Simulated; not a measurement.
## A trial form of Si3Sn2

These are results of DFT PBE, scalar-relativistic, plane waves, PAW, not measurements. Cutoff 420 eV, Gaussian smearing, Γ-centred meshes. Cell and atoms relax first on a coarse mesh, the cell is then made exact in the group found at 0.06 to 0.08 Å, and last on a converged mesh; the steps can't lower the symmetry of their start. No spin polarisation.

A trial structure of Si3Sn2 was built thus: random cell by space group and Wyckoff sites (I4/mmm, No. 139). Its size is a rough estimate.

```cif
data_structure
_symmetry_space_group_name_H-M 'I4/mmm'
_symmetry_Int_Tables_number 139
_cell_length_a 5.2884
_cell_length_b 5.2884
_cell_length_c 7.1325
_cell_angle_alpha 90.000
_cell_angle_beta 90.000
_cell_angle_gamma 90.000
_cell_volume 199.48
loop_
_atom_site_label
_atom_site_type_symbol
_atom_site_symmetry_multiplicity
_atom_site_Wyckoff_symbol
_atom_site_fract_x
_atom_site_fract_y
_atom_site_fract_z
_atom_site_occupancy
Si1 Si 2 b 0.00000 0.00000 0.50000 1
Si2 Si 4 c 0.00000 0.50000 0.00000 1
Sn1 Sn 4 e 0.00000 0.00000 0.80797 1
```

Formation energies are uncorrected and refer to the elements' standard structures at the same level. The references include grey tin.

Question: Which structure results?

Answer: The symmetry stays I4/mmm (No. 139). The volume per atom grows by 7.2 %, from 19.9 to 21.4 Å³. The shortest distance goes from 2.20 Å (Si–Sn) to 2.45 Å (Si–Si). The ratio c/a of the conventional cell changes by a factor of 1.35. Conventional cell: a = 4.900 Å, c = 8.907 Å. Si on a site of symmetry 4/mmm is surrounded by 4 Si at 2.45 Å and 2 Sn at 2.84 Å; around Si on a site of symmetry mmm lie 2 Si at 2.45 Å and 4 Sn at 2.94 Å; Sn is surrounded by 5 Si at 2.84–2.94 Å and 1 Sn at 3.24 Å.

```
Si Sn
1.0
    -2.44990    2.44990    4.45359
     2.44990   -2.44990    4.45359
     2.44990    2.44990   -4.45359
Si Sn
3 2
Direct
  0.50000 0.50000 0.00000
  0.50000 0.00000 0.50000
  0.00000 0.50000 0.50000
  0.81834 0.81834 0.00000
  0.18166 0.18166 0.00000
```

Question: Give its energy and gap.

Answer: The energy over the elements is +0.40 eV/atom and the gap on the 10×10×10 mesh of the 5-atom cell is 0 eV (a metal).

A positive value: parting into the elements would lower its energy.

The last run used Gaussian smearing of 0.10 eV. Symmetry constrained the relaxation, so the result can be a saddle point. Another cell of the same search, in P-4m2, lies 48 meV/atom lower, so this cell isn't the stable form at this level.

Timing: 3 of the runs behind this (PBE cell relaxation; inputs of 5 atoms) took 47 s to 4.6 min of wall time each, on one thread of Arm Neoverse N1. Launch command: `dft run input.yaml --threads 1 --pin off --max-ram 2560MiB --backend cpu --events-out ev --progress --plain --runs-dir out`. The hosts were shared, so the times are rough. The program was a development build.
